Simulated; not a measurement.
This Al2InSb3 structure is the end of a relaxation. The cell was found from a structure generator's guess, not taken from experiment.

The calculation used an electronic-structure code, DFT PBE, scalar-relativistic, plane waves, PAW. Cutoff 420 eV, Γ-centred mesh, Gaussian smearing, no spin polarisation.

```yaml
crystal:
  lattice:
    - [4.48062, 0.00000, 0.00000]
    - [-2.24031, 3.88033, 0.00000]
    - [0.00000, 0.00000, 22.17424]
  atoms:
    - { symbol: Al, position: [0.00000, 0.00000, 0.50011] }
    - { symbol: Al, position: [0.66667, 0.33333, 0.99973] }
    - { symbol: Al, position: [0.66667, 0.33333, 0.33841] }
    - { symbol: Al, position: [0.66667, 0.33333, 0.66143] }
    - { symbol: In, position: [0.00000, 0.00000, 0.17038] }
    - { symbol: In, position: [0.00000, 0.00000, 0.83195] }
    - { symbol: Sb, position: [0.00000, 0.00000, 0.29961] }
    - { symbol: Sb, position: [0.00000, 0.00000, 0.62233] }
    - { symbol: Sb, position: [0.00000, 0.00000, 0.96119] }
    - { symbol: Sb, position: [0.66667, 0.33333, 0.12138] }
    - { symbol: Sb, position: [0.66667, 0.33333, 0.46071] }
    - { symbol: Sb, position: [0.66667, 0.33333, 0.78297] }
```

Formation energies are uncorrected and refer to the elements' standard structures at the same level.

Question: Find its symmetry and describe it.

Answer: P3m1 (No. 156), with Al and In ordered on wurtzite sites. Conventional cell: a = 4.481 Å, c = 22.174 Å. Around Al on its first site lie 4 Sb at 2.71–2.73 Å; around Al on its second site lie 4 Sb at 2.70–2.72 Å; around In on its first site lie 4 Sb at 2.81–2.87 Å; Sb on its first site has 3 Al at 2.73 Å and 1 In at 2.87 Å; 8 more sites not described.

Question: What is its formation energy per atom?

Answer: −0.133 eV/atom.

Question: Is it a metal?

Answer: No, the gap on the 12×12×2 mesh is 0.42 eV.

The last run used a 12×12×2 mesh (in the run's order of axes) for its 12-atom cell and Gaussian smearing of 0.02 eV. These runs have no spin–orbit coupling, which can matter for Sb. Kohn–Sham gaps at this level usually fall short of measured ones. The missing spin–orbit coupling can work the other way here. A structure relaxed within its symmetry needn't be a true minimum. Another cell of Al2InSb3 relaxed alike, in I-4m2, lies 15 meV/atom lower, so this cell isn't the stable form at this level.

Wall times, where recorded: PBE single point (12 atoms), 3.7 s; PBE cell relaxation (2 runs, 6 to 12 atoms), 35 to 42 s each. They ran on 4 threads of Intel Xeon 6975P-C (Granite Rapids). Launch command: `dft run input.yaml --threads 4 --pin off --max-ram 8192MiB --backend cpu --events-out ev --progress --plain --runs-dir out`. This isn't a like-for-like benchmark. The hosts were shared with other jobs. The program was a development build.
